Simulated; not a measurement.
**Two states of VO**

```
CELL_PARAMETERS angstrom
2.22597 2.22597 0.00000
-2.22597 2.22597 0.00000
0.00000 0.00000 4.45194
ATOMIC_POSITIONS crystal
V 0.00000 0.00000 0.00000
V 0.50000 0.50000 0.50000
O 0.00000 0.00000 0.50000
O 0.50000 0.50000 0.00000
```

The numbers come from plane-wave PAW DFT: PBE, with U_eff = 6.86 eV on V d (all-electron-ortho-atomic projectors), 420 eV, 7×7×5 Γ-centred k points, fermi-dirac occupations (width 0.0512 eV). Nothing was relaxed.

State A: V1 up, V2 up (collinear spin). State B: V1 down, V2 up (collinear spin).

**Question.** Which state is lower, and how do they differ?

**Answer.** State B is lower by 61.8 meV an atom at zero smearing.

```csv
state,free energy (meV/atom),largest moment in a small sphere (μB),net moment (μB/cell),gap on mesh (eV),pressure (GPa),largest force (eV/Å)
A,61.8,2.37,6.00,2.49,6.9,0.00
B,0.0,2.35,0.00,3.22,4.0,0.00
```

Origin: a known structure type with other elements, at an estimated volume, so it need not be a known compound. Caveats: an odd or shifted mesh can miss the band edges, so this level's true gap may be smaller.

Cost: of two timed runs behind this (inputs of 4 atoms), the shorter took 30 s of wall time and the longer 94 s, on one thread (processor not recorded). The program was a development build.
